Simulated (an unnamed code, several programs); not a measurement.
Energy against volume for Lu2ScN3, ordered on the rocksalt lattice (I4/mmm) with 6 atoms a cell, at fixed shape and fractional coordinates, computed by several methods (PBE and r2SCAN, where shown, with plane waves in the unnamed code); the cell shown is that of r2SCAN. With free coordinates or axes held, a curve is too stiff, and on another method's shape its minimum isn't the method's own volume. It is tetragonal, I4/mmm (No. 139); conventional cell a = 3.302 Å, c = 13.961 Å, 12.68 Å³ an atom. Sc has 6 N at 2.28–2.33 Å; N has 1 Sc at 2.28 Å and 5 Lu at 2.33–2.41 Å; Lu has 6 N at 2.29–2.41 Å; N has 2 Lu at 2.29 Å and 4 Sc at 2.33 Å. No spin polarisation and no zero-point or thermal motion; the cell was built from a prototype and may be hypothetical. Energies count from each curve's lowest point; fits are third-order Birch-Murnaghan.

```
CELL_PARAMETERS angstrom
-1.65091 1.65091 6.98040
1.65091 -1.65091 6.98040
1.65091 1.65091 -6.98040
ATOMIC_POSITIONS crystal
Sc 0.00000 0.00000 0.00000
N 0.83695 0.83695 0.00000
Lu 0.33587 0.33587 0.00000
N 0.16305 0.16305 0.00000
Lu 0.66413 0.66413 0.00000
N 0.50000 0.50000 0.00000
```

Task: PBE, on the shape of its own relaxed cell, gives
```csv
V (Å³/atom),E (meV/atom)
12.086,28.29
12.472,6.69
12.858,0.00
13.244,6.13
13.629,23.24
```
What equilibrium volume and bulk modulus follow?

Result: V₀ = 12.86 Å³ an atom and B₀ = 177 GPa.

light PBE (260 eV, its own mesh), on the shape of the cell shown:
```csv
V (Å³/atom),E (meV/atom)
11.669,79.30
12.176,38.10
12.683,0.00
13.191,2.82
13.698,31.47
14.205,62.94
```
The points scatter about a smooth fit, as a low cutoff and a light mesh can make them, so no fit is quoted.

Task: r2SCAN, on the shape of its own relaxed cell, gives

| V (Å³/atom) | E (meV/atom) |
| --- | --- |
| 11.922 | 30.21 |
| 12.303 | 7.13 |
| 12.683 | 0.00 |
| 13.064 | 6.63 |
| 13.444 | 25.09 |

What equilibrium volume and bulk modulus follow?

Result: V₀ = 12.68 Å³ an atom and B₀ = 193 GPa.

Wall times with 6 atoms in the input, where recorded: PBE single point (11 runs), 0.88 to 7.8 s each; r2SCAN single point (5 runs), 23 to 27 s each. They ran on 2 threads of Arm Neoverse V2. Launch command: `dft run input.yaml --threads 2 --pin off --max-ram 3686MiB --backend cpu --events-out ev --progress --plain --runs-dir out`. The times give a sense of scale, and aren't a controlled comparison. The hosts were shared, and the unnamed code was a development build.
